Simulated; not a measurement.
input.yaml

```yaml
crystal:
  lattice:
    - [4.4452941169, 0.0, 0.0]
    - [0.0, 4.4452941169, 0.0]
    - [0.0, 0.0, 4.4452941169]
  atoms:
    - { symbol: Mn, position: [0.0, 0.0, 0.0], spin: 2.264 }
    - { symbol: Mn, position: [0.5, 0.5, 0.5], spin: 2.264 }
    - { symbol: Mn, position: [0.25, 0.0, 0.5], spin: 0.469 }
    - { symbol: Mn, position: [0.75, 0.0, 0.5], spin: 0.469 }
    - { symbol: Mn, position: [0.5, 0.25, 1.0], spin: 0.469 }
    - { symbol: Mn, position: [0.5, 0.75, 0.0], spin: 0.469 }
    - { symbol: Mn, position: [1.0, 0.5, 0.25], spin: 0.469 }
    - { symbol: Mn, position: [1.0, 0.5, 0.75], spin: 0.469 }
hamiltonian:
  xc: r2scan
  pseudopotentials:
    kind: paw
    paw:
      Mn: "pseudopotentials/Mn.paw"
basis:
  ecutwfc: 500
  fft_grid_basis: typed
kpoints:
  mp_grid: { grid: [8, 8, 8], shift: [0, 0, 0] }
magnetization:
  spin_polarized: true
scf:
  occupations: { method: fermi_dirac, width: 0.05 }
```

Output

```
Engine: dft, x86_64-unknown-linux-gnu
Pseudopotentials: kind: paw
Pseudopotential: Mn, paw, valence charge 15, recommended cutoff 500 eV (meta_gga) 
Functional definition: r2SCAN
  parameter k0 = 0.174
  parameter k1 = 0.065
  parameter a1 = 4.9479
  exchange = r2scan_x(k0 = k0, k1 = k1, a1 = a1)
  correlation = r2scan_c
Crystal: 8 atoms, lattice volume = 87.842 Å³
Basis set: ecut = 500 eV, 2205 PW (Γ), exchange–correlation on 144×144×144 points (64 copies of the dense FFT grid, shifted against one another)
Bands: 77, of which v1, the nominal top of the filled ones, is band 60 counted from 1 (59 counted from 0)
Symmetry: 48 space group operations
Space group: Pm-3n (ITA 223), of the structure as read, at distance tolerance 4.4e-5 Å
Magnetic group: BNS 223.104 (UNI 1606), of the structure as read, at distance tolerance 4.4e-5 Å
k-points: 35 of 512
Non-local potential: Mn, projectors of the file, l = 0: 3, l = 1: 2, l = 2: 3, l = 3: 1
PAW form: soft (Blöchl's): semilocal exchange-correlation on the pseudo side does not see the compensation charge
PAW frozen core: Mn, regenerated for the run's functional (the file was generated under x = pbe(κ = 0.804, μ = 0.2195149727645171), c = pbe(β = 0.06672455060314922))
PAW one-centre angular grid: Mn, 590 points (default); XC on 160 Gauss nodes
Initial density: superposition of atomic densities (chi_scale 0.1, normalization cell)
Starting moments: Σ|m| = 7.342 μB on 8 of 8 sites
Initial wavefunctions: pseudopotential atomic-orbital guess
Functional: x = r2scan, c = r2scan; τ floored in thin density (d = 2e-4 eV/Å³)
SCF iter   1: F=—  HF=-31228.684485 eV  |F-HF|=—  |Δ(HF+E_count)|=         —  Δρ=7.75e-2 (↑7.75e-2 ↓7.15e-2)  dr2=1.31e1  dr2_τ=7.12e-2  dr2_m=1.76e-1  M=6.086 μB ∫|m|=6.215 μB  β_m=1.00  ethr=3.10e-3  ⟨swp⟩=4.5  Hψ=17246  notcnv=0
Mixer restart at iter 1: flushing history
spin=Collinear: Kerker preconditioning applied to the charge; magnetization (m = ρ↑ − ρ↓) channel mixes plain (no charge-response kernel on spin).
SCF iter   2: F=—  HF=-31223.547477 eV  |F-HF|=—  |Δ(HF+E_count)|=    5.14e0  Δρ=3.85e-2 (↑2.54e-2 ↓3.85e-2)  dr2=2.44e0  dr2_τ=6.34e-2  dr2_m=8.40e-2  M=6.311 μB ∫|m|=6.707 μB  β_m=1.00  ethr=3.10e-3  ⟨swp⟩=3.1  Hψ=10794  notcnv=0  defer=179  κ⁻¹=1.0e0(r=1)
SCF iter   3: F=—  HF=-31225.739778 eV  |F-HF|=—  |Δ(HF+E_count)|=    2.19e0  Δρ=1.26e-2 (↑1.26e-2 ↓1.19e-2)  dr2=1.58e-1  dr2_τ=3.89e-3  dr2_m=1.50e-2  M=6.683 μB ∫|m|=7.302 μB  β_m=1.00  ethr=2.03e-3  ⟨swp⟩=2.1  Hψ=8307  notcnv=0  defer=177  κ⁻¹=5.5e-2(r=2)
...
Fermi energy:    20.278184 eV
--- Per-component energies (eV) ---
  E_band       = -1450.889190
  E_kinetic    = 2462.375540
  E_local      = -12787.390223  (includes V_loc(G=0)·N_el)
  E_nonlocal   = 1930.268290
  E_hartree    = 5329.678815
  E_xc         = -893.002894
  E_vxc        = -1316.606604  (∫ρ·V_xc dr)
  E_paw        = -10466.750104  (= ΣΔE_a)
  E_vpaw       = -2489.695450  (= ΣTr[D̂ρ^β])
  E_aug_tail   = -0.000032  (compensation charges beyond the density's cutoff)
  E_vtau       = 90.799505  (kinetic-family band-sum trace: ∫τ·v_τ [+ j·A + Jᵃ·Aᵃ] dr)
  E_ewald      = -16802.600579
  E_core_change = -2.264345  (= ΣΔE_core)
  E_smearing   = -0.057040  (= −TS)
  E_closure    = -0.000000  (closes the sum)
  Σ components = -31229.742572   (vs F -31229.742572, Δ=0.00e0)
--- Band table (eV; the first three rows and the last of 130) ---
  k-point 0 ↑: bands = ["-63.5424", "-63.5202", "-63.3272", "-63.3219", "-63.3219", "-60.4874", "-60.4640", "-60.4640", "-31.2382", "-31.2382", "-31.1835", "-31.1343", "-31.0873", "-31.0873", "-31.0597", "-31.0427", "-31.0427", "-30.6805", "-30.6266", "-30.6266", "-30.5942", "-30.5942", "-30.5486", "-28.1178", "-28.1178", "-28.0870", "-27.9204", "-27.8794", "-27.8794", "-27.7998", "-27.7998", "-27.7616", "10.9638", "15.0152", "15.0152", "15.9101", "16.0868", "16.1306", "16.1306", "16.2238", "16.2503", "16.2503", "16.5753", "17.0638", "17.0638", "17.0843", "17.1665", "17.1665", "17.6040", "17.6040", "17.7677", "17.9485", "17.9485", "18.0421", "18.0963", "18.4094", "18.4094", "19.2893", "19.2893", "19.6542", "19.6542", "20.5492", "20.6205", "20.8386", "20.8386", "21.7010", "21.7010", "21.9731", "21.9731", "21.9833", "22.0617", "22.6093", "22.6093", "23.6885", "23.6885", "23.7015", "25.0129"]
  k-point 1 ↑: bands = ["-63.5411", "-63.5205", "-63.3279", "-63.3238", "-63.3201", "-60.4872", "-60.4663", "-60.4624", "-31.2454", "-31.2322", "-31.1870", "-31.1303", "-31.0920", "-31.0745", "-31.0532", "-31.0471", "-31.0276", "-30.6811", "-30.6349", "-30.6242", "-30.5986", "-30.5916", "-30.5507", "-28.1315", "-28.1160", "-28.0914", "-27.9203", "-27.8880", "-27.8692", "-27.8037", "-27.7969", "-27.7640", "11.1071", "14.9175", "15.1099", "15.6192", "15.9532", "15.9769", "16.2405", "16.3301", "16.3776", "16.4344", "16.5662", "16.7535", "17.0245", "17.1519", "17.1862", "17.4420", "17.4928", "17.5456", "17.5751", "17.8033", "17.9487", "18.2125", "18.3251", "18.4525", "18.5762", "19.2861", "19.2970", "19.5248", "19.7796", "20.5041", "20.6291", "20.7814", "21.0230", "21.6257", "21.6570", "21.9059", "21.9480", "22.0433", "22.1296", "22.5333", "22.6721", "23.0399", "23.7175", "23.7376", "24.8458"]
  k-point 2 ↑: bands = ["-63.5377", "-63.5213", "-63.3296", "-63.3254", "-63.3184", "-60.4866", "-60.4690", "-60.4617", "-31.2581", "-31.2326", "-31.1764", "-31.1257", "-31.0921", "-31.0662", "-31.0543", "-31.0234", "-30.9978", "-30.6822", "-30.6466", "-30.6293", "-30.6095", "-30.5871", "-30.5540", "-28.1675", "-28.1138", "-28.0970", "-27.9200", "-27.8946", "-27.8577", "-27.8102", "-27.7935", "-27.7700", "11.5260", "14.6212", "15.1921", "15.3463", "15.8005", "15.8256", "16.1707", "16.2775", "16.4064", "16.4144", "16.5633", "16.8387", "17.1163", "17.2210", "17.2434", "17.3890", "17.5039", "17.5465", "17.6262", "17.7901", "17.9493", "18.3787", "18.4803", "18.6069", "18.7944", "19.2680", "19.3121", "19.3933", "19.9278", "20.4671", "20.6244", "20.8571", "21.1861", "21.4612", "21.5862", "21.7759", "21.8681", "22.0950", "22.2387", "22.3476", "22.4865", "22.7488", "23.7268", "23.7320", "24.4583"]
  k-point 64 ↓: bands = ["-64.2287", "-64.2287", "-64.2286", "-60.5385", "-60.5385", "-60.5383", "-60.2574", "-60.2574", "-31.8294", "-31.7676", "-31.7676", "-31.7370", "-31.6799", "-31.6665", "-31.6665", "-31.6350", "-31.6350", "-28.3747", "-28.3747", "-28.3693", "-28.0286", "-28.0199", "-27.9290", "-27.9290", "-27.9003", "-27.9003", "-27.7710", "-27.7515", "-27.6836", "-27.6836", "-27.6704", "-27.6704", "14.9492", "15.1566", "15.1566", "15.3000", "15.4230", "15.4230", "15.6679", "15.9562", "16.4446", "16.4446", "16.9316", "16.9316", "16.9405", "17.2075", "17.2515", "17.2515", "17.2705", "17.2705", "17.7370", "18.3555", "18.3555", "18.8518", "18.8518", "19.0166", "20.0103", "20.0880", "20.0880", "20.1275", "20.4104", "20.5550", "20.5550", "20.8631", "20.8631", "22.3611", "22.3611", "22.5063", "22.6759", "22.6759", "22.8445", "22.9291", "22.9907", "22.9907", "23.2204", "23.2492", "23.2492"]
```

The run behind this (8 atoms in its input) took 22 min of wall time on 2 threads (processor not recorded). The program was a development build.
